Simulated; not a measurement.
# 5 guesses for Li2ScS2 and where they end

The calculation used an electronic-structure code, DFT PBE, scalar-relativistic, plane waves, PAW. All cells share a 420 eV cutoff and Γ-centred k meshes spaced about 0.3 Å⁻¹ or finer (0.25 for metals, 2π included). No spin polarisation in the final relaxations.

Each guess was relaxed in cell and atoms at zero pressure, within the symmetry of its start. These are static total energies at zero pressure. Coordination counts S atoms around Li and Sc (those within 1.25 times the shortest such distance or 1.15 times the sum of covalent radii).

```tsv
guess	made from	start group	V start (Å³/atom)	end group	V end (Å³/atom)	coordination at the end	gap on mesh (eV)	E over the lowest end (meV/atom)
1	SrAl2H2 type	P-3m1	19.1	P-3m1	16.2	Li 4, Sc 6	0	0
2	random cell	R-3m	17.6	R-3m	16.3	Li 4, Sc 6	0	98
3	Li2MnO2 type	Immm	18.3	Immm	20.1	Li 4, Sc 4	0	130
4	random cell	R-3m	19.7	?	?	?	?	?
5	random cell	P-3m1	21.8	P-3m1	20.8	Li 3, Sc 6	0	101
```

Guess 4 as it starts:

```yaml
crystal:
  lattice:
    - [2.13284, 1.23140, 6.26543]
    - [-2.13284, 1.23140, 6.26543]
    - [0.00000, -2.46280, 6.26543]
  atoms:
    - { symbol: Li, position: [0.41694, 0.41694, 0.41694] }
    - { symbol: Li, position: [0.58306, 0.58306, 0.58306] }
    - { symbol: Sc, position: [0.00000, 0.00000, 0.00000] }
    - { symbol: S, position: [0.30423, 0.30423, 0.30423] }
    - { symbol: S, position: [0.69577, 0.69577, 0.69577] }
```

Problem. Predict the end of this guess and its energy over the lowest end.

Solution. It ends in space group R-3m (No. 166), with a = 3.679 Å, c = 26.957 Å, 21.1 Å³/atom and no gap. It lies 60 meV/atom over the lowest end, above guess 1 and below guess 2. Counting S atoms around Li and Sc, this end has Li 3, Sc 6 and the lowest (guess 1) has Li 4, Sc 6.

```xyz
5
Lattice="1.8396 1.0621 8.9858 -1.8396 1.0621 8.9858 0.0000 -2.1242 8.9858" Properties=species:S:1:pos:R:3 pbc="T T T"
Li    0.0000    0.0000   11.6151
Li    0.0000    0.0000   15.3423
Sc    0.0000    0.0000    0.0000
S     0.0000    0.0000    7.4466
S     0.0000    0.0000   19.5107
```

Energies over the elements count from the elements' standard structures at the same level, with no fitted energy shifts.

Problem. Is the lowest end bound against the elements?

Solution. Yes: its formation energy is −1.49 eV/atom. It lies below the elements, which doesn't yet make it stable against other compounds or structures.

For metals, differences of a few meV/atom aren't resolved. No dispersion correction is applied, so the spacing and binding between layers, chains or molecules are poorly described (R-3m at 21.1 Å³/atom, P-3m1 at 20.8 Å³/atom), and this can change margins and order among such cells. In P-3m1 at 16.2 Å³/atom, R-3m at 21.1 Å³/atom, R-3m at 16.3 Å³/atom, P-3m1 at 20.8 Å³/atom, Immm an odd number of electrons in the primitive cell allows no gap without spin; a larger cell or a magnetic state could open one. A magnetic state wasn't ruled out in cells without spin, among them P-3m1 at 16.2 Å³/atom. The reference form of S is held partly by dispersion forces, which this level lacks. Cells relaxed within their symmetry can be saddle points. A lower structure may well exist outside this small set. Some types were kept out of the candidates beforehand, so the set may lack a known form.

Timing: 10 of the runs behind this (PBE cell relaxation; inputs of 5 atoms) needed 13 s to 2 min of wall time each (median 26 s), on one thread of Intel Xeon Platinum 8375C (Ice Lake). Launch command: `dft run input.yaml --threads 1 --pin off --max-ram 2560MiB --backend cpu --events-out ev --progress --plain --runs-dir out`. The hosts were shared, and the program was a development build.
